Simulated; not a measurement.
HfOTe (Janus 1T monolayer), relaxed with r2SCAN. In-plane lattice: a = 3.546 Å, b = 3.546 Å, γ = 120.0°; thickness between the outer nuclei 2.70 Å. Around Hf lie 3 O at 2.17 Å and 3 Te at 2.84 Å; around O lie 3 Hf at 2.17 Å; around Te lie 3 Hf at 2.84 Å.

The axes x, y and z are those of this cell:
```yaml
crystal:
  lattice:
    - [3.54636, 0.00000, 0.00000]
    - [-1.77318, 3.07124, 0.00000]
    - [0.00000, 0.00000, 30.31396]
  atoms:
    - { symbol: Hf, position: [0.00000, 0.00000, 0.31056] }
    - { symbol: O, position: [0.33333, 0.66667, 0.33461] }
    - { symbol: Te, position: [0.66667, 0.33333, 0.24551] }
```
The sheet repeats along a and b alone.

Unstrained: With HSE06 the valence top lies at Γ and the conduction bottom at Γ–M (0.73 of the way from Γ), 0.493 eV higher; the smallest vertical gap, at Γ, is 0.819 eV. Meshes: HSE06 6×6×1. Strains are changes of length per length. After each strain the atoms were relaxed again with r2SCAN in this cell and within any symmetry left, so distortions that break it or need a larger cell weren't tested; points keep the names that they have in the unstrained zone. The cell comes from a prototype generator: it can be a known phase or a hypothetical one. Spin polarisation is off.

(1) Estimate what in-plane biaxial +0.5 % does to the gap.

Results:

(1) HSE06: the gap goes from 0.493 to 0.584 eV (+0.091 eV).

No spin-orbit coupling is included; it can move band edges with weight on the heavy atoms by tenths of an eV.

Where an edge lies off the special points, it is a point of the mesh or the k point where a search put PBE's edge or least direct gap, reused for the other functionals, whose own edges may lie a little apart.

The meshes of the hybrids are coarse, so their gaps aren't converged to the digits shown.

Of two timed runs behind this (HSE06 single point; inputs of 3 atoms), the shorter needed 6.3 min of wall time and the longer 6.4 min, on 4 threads of Intel Xeon at 2.5 GHz (Skylake/Cascade Lake). Launch command: `dft run input.yaml --threads 4 --pin off --max-ram 5529MiB --backend cpu --events-out ev --progress --plain --runs-dir out`. The hosts were shared, so the times are rough. The program was a development build.
